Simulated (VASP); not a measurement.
Runs of VASP 6.6.1 on CF4. The cell holds a molecule in a box, 5 atoms: a = 12.543 Å, b = 13.043 Å, c = 13.543 Å, α = 90.00°, β = 90.00°, γ = 90.00°. 

| task | level | cell | atoms held fixed (from 0) | gap on the mesh (eV) | largest force (eV/Å) |
| --- | --- | --- | --- | --- | --- |
| single point | RPBE | as given | - | 9.77 | 0.37 |
| relaxation of the atoms | PBE+D3(BJ) | atoms relaxed | [0] | 9.94 | - |
| single point | PBE | as given | - | 9.93 | - |
| single point | RPBE+D3(BJ) | as given | - | 9.77 | (a) |

Alike in all rows: potentials or basis VASP PAW PBE potentials, release 64 (C, F); no spin polarisation; k mesh 1 × 1 × 1; cutoff (eV) 400; smearing gaussian 0.01 eV.

Estimate the missing entries.

(a) 0.33.

Caveats: the PAW data sets were made with another functional, which shifts forces and pressure a little (some runs).

Timing: 4 timed runs behind this (inputs of 5 atoms) took 55 s to 3.2 min of wall time each, on one MPI rank of AMD EPYC 9R45 (Zen 5). The hosts were shared, so the times are rough.
